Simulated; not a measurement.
# CsI: the band gap up the ladder of functionals

The task here is to estimate one member of a computed series from the others.

The runs shown are made with an electronic-structure code. PAW datasets, plane waves. Simulation only: spin-unpolarised, and no claim that this is the phase found in nature.

## The system as given

The cell was relaxed beforehand with r2SCAN.

In-plane lattice: a = 6.399 Å, b = 6.399 Å, γ = 120.0°; thickness between the outer nuclei 0.00 Å. Around Cs lie 3 I at 3.69 Å; around I lie 3 Cs at 3.69 Å.

The structure in full:

```
CELL_PARAMETERS angstrom
6.39936 0.00000 0.00000
-3.19968 5.54201 0.00000
0.00000 0.00000 24.60000
ATOMIC_POSITIONS crystal
Cs 0.33333 0.66667 0.33325
I 0.66667 0.33333 0.33342
```
Periodic in the plane only; c spans the vacuum.

Set-up of the first run:

Input file input.yaml:

```yaml
crystal:
  lattice:
    - [6.3993567404, 0.0, 0.0]
    - [-3.1996783702, 5.5420055051, 0.0]
    - [0.0, 0.0, 24.6]
  atoms:
    - { symbol: Cs, position: [0.3333333333, 0.6666666667, 0.3332469732] }
    - { symbol: I, position: [0.6666666667, 0.3333333333, 0.3334196935] }
  periodic: [true, true, false]
kpoints:
  mp_grid: { grid: [6, 6, 1] }
  band_path:
    path:
      - [0, 0, 0]
      - [0.5, 0, 0]
      - [0.3333333333333, 0.3333333333333, 0]
      - [0, 0, 0]
    npoints: 10
hamiltonian:
  xc: pbe
scf:
  occupations: { method: fermi_dirac, width: 0.02 }
  n_extra_bands: 4
output:
  forces: true
  stress: true
  eigenvalues: true
```

On the command line:

```bash
> dft run input.yaml --threads 2 --pin off --max-ram 29491MiB --backend cpu --events-out ev --progress --plain --runs-dir out
```

Steps of the session up to this table: PBE band path; r2SCAN at the same geometry; HSE06; PBE+SOC; PBE0; Single point with LDA; Single point with HSE06+SOC; Hartree-Fock; LC-ωPBE.

One table of the session follows, with a row left open; its other results are not shown here.

| level | gap (eV) |
| --- | --- |
| PBE | 3.88 |
| r2SCAN | 4.65 |
| HSE06 | ? |
| PBE+SOC | 3.62 |
| PBE0 | 5.46 |
| LDA | 3.85 |
| HSE06+SOC | 4.49 |
| Hartree-Fock | 8.92 |
| LC-ωPBE | 9.05 |

Estimate the missing values for HSE06.

**Answer.** gap (eV): 4.77. In the column «gap (eV)» it lies between r2SCAN (4.65) and PBE0 (5.46).

Meshes: PBE 6×6×1, r2SCAN 6×6×1, HSE06 6×6×1, PBE+SOC 6×6×1, PBE0 6×6×1, LDA 6×6×1, HSE06+SOC 6×6×1, Hartree-Fock 6×6×1, LC-ωPBE 6×6×1.

Against HSE06, PBE is short by 0.89 eV, at 81 % of it, and r2SCAN 98 %. PBE0 lies 0.69 eV above HSE06, which differs from it by screening the long-range exchange. The levels disagree on whether the gap is direct.

Limits of these values: Warnings in the runs' records: stress exchange threshold loose, stress scf threshold loose.

Run times: 9 timed runs behind this (inputs of 2 atoms) took 8.8 s to 2.3 min of wall time each (median 79 s), on 2 threads of AMD EPYC 7R13 (Zen 3), plus one NVIDIA H100 GPU for 6 of the runs. Among them: LDA single point, 8.8 s on 2 threads; PBE band structure, 15 s on 2 threads; r2SCAN single point, 20 s on 2 threads; PBE0 single point, 79 s on one NVIDIA H100 GPU, with 2 threads; HSE06 single point, 85 s on one NVIDIA H100 GPU, with 2 threads; LC-wPBE single point, 87 s on one NVIDIA H100 GPU, with 2 threads. The times give a sense of scale, and aren't a controlled comparison. The hosts were shared, so the times are rough. The program was a development build.
